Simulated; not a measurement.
**Structure search for HfSn3S8**

These are results of an electronic-structure code, DFT PBE, scalar-relativistic, plane waves, PAW, not measurements. Settings: cutoff 420 eV, Γ-centred meshes spaced at most about 0.3 Å⁻¹ (2π included), Gaussian smearing. No spin polarisation.

Energies over the elements count from the elements' standard structures at the same level, with no fitted energy shifts. The references include grey tin.

Temperature and zero-point effects are left out. Only the structures computed here compete, so a lower one can exist. No dispersion correction is applied, so the spacing and binding between layers, chains or molecules are poorly described (P-3m1 at 26.8 Å³/atom, P-3m1 at 26.9 Å³/atom), and this can change margins and order among such cells. These runs have no spin–orbit coupling, which can matter for Hf. Kohn–Sham gaps at this level usually fall short of measured ones. The reference form of S is held partly by dispersion forces, which this level lacks.

Invented guesses were relaxed alike, and ends that match in structure were merged. ΔE counts from the first row. Coordination counts S atoms around Hf and Sn (those within 1.25 times the shortest such distance or 1.15 times the sum of covalent radii). The ends were matched against large subsets of the Crystallography Open Database and the Materials Project, so a missing match doesn't prove that a structure is unreported.

```json
{"#": "1", "reached from": "Hf and Sn ordered on cadmium iodide sites", "type and space group": "P-3m1 (No. 164)", "atoms": "12", "Å³/atom": "26.8", "coordination": "Hf 6, Sn 6", "ΔE (meV/atom)": "0", "gap on mesh (eV)": "1.21", "in databases": "no match"}
{"#": "2", "reached from": "Hf and Sn ordered on cadmium iodide sites", "type and space group": "P-3m1 (No. 164)", "atoms": "12", "Å³/atom": "26.9", "coordination": "Hf 6, Sn 6", "ΔE (meV/atom)": "47", "gap on mesh (eV)": "0.88", "in databases": "no match"}
{"#": "3", "reached from": "Sn/Hf ordered on a cell of SnS2", "type and space group": "R-3m (No. 166)", "atoms": "12", "Å³/atom": "24.4", "coordination": "Hf 6, Sn 6", "ΔE (meV/atom)": "56", "gap on mesh (eV)": "0.72", "in databases": "no match"}
```

The lowest: Space group P-3m1 (No. 164), trigonal, a = 3.690 Å, c = 27.274 Å. Around Hf lie 6 S at 2.57 Å; Sn on a site of symmetry -3m is surrounded by 6 S at 2.60 Å; around Sn on a site of symmetry 3m lie 6 S at 2.60 Å; S on its first site is surrounded by 3 Sn at 2.60 Å; around S on its second site lie 3 Sn at 2.60 Å; 2 more sites not described. Its energy over the elements is −0.682 eV/atom. It lies below the elements, which doesn't yet make it stable against other compounds or structures. An observed structure of this formula, if there is one, may be missing.

```
Hf Sn S
1.0
     3.68970    0.00000    0.00000
    -1.84485    3.19537    0.00000
     0.00000    0.00000   27.27387
Hf Sn S
1 3 8
Direct
  0.00000 0.00000 0.50000
  0.00000 0.00000 0.00000
  0.00000 0.00000 0.25159
  0.00000 0.00000 0.74841
  0.33333 0.66667 0.05436
  0.33333 0.66667 0.30595
  0.33333 0.66667 0.55240
  0.33333 0.66667 0.80276
  0.66667 0.33333 0.19723
  0.66667 0.33333 0.44760
  0.66667 0.33333 0.69405
  0.66667 0.33333 0.94564
```

The second: Space group P-3m1 (No. 164), trigonal, a = 7.398 Å, c = 6.817 Å. Hf is surrounded by 6 S at 2.58 Å; Sn has 6 S at 2.59–2.60 Å; around S on a site of symmetry m lie 1 Hf at 2.58 Å and 2 Sn at 2.60 Å; S on a site of symmetry 3m has 3 Sn at 2.59 Å. Counting S atoms around Hf and Sn, the first and the second both have Hf 6, Sn 6. Shaken at random and relaxed again, row 2 came back. Cells without such a test can be saddle points.

```
CELL_PARAMETERS angstrom
7.39781 0.00000 0.00000
-3.69891 6.40669 0.00000
0.00000 0.00000 6.81666
ATOMIC_POSITIONS crystal
Hf 0.00000 0.00000 0.00000
Sn 0.50000 0.50000 0.00000
Sn 0.50000 0.00000 0.00000
Sn 0.00000 0.50000 0.00000
S 0.66932 0.83466 0.21656
S 0.66667 0.33333 0.21488
S 0.16534 0.83466 0.21656
S 0.16534 0.33068 0.21656
S 0.83466 0.66932 0.78344
S 0.83466 0.16534 0.78344
S 0.33333 0.66667 0.78512
S 0.33068 0.16534 0.78344
```

Some structure types and database cells were kept out of the candidates from the start, so a known form may be missing.
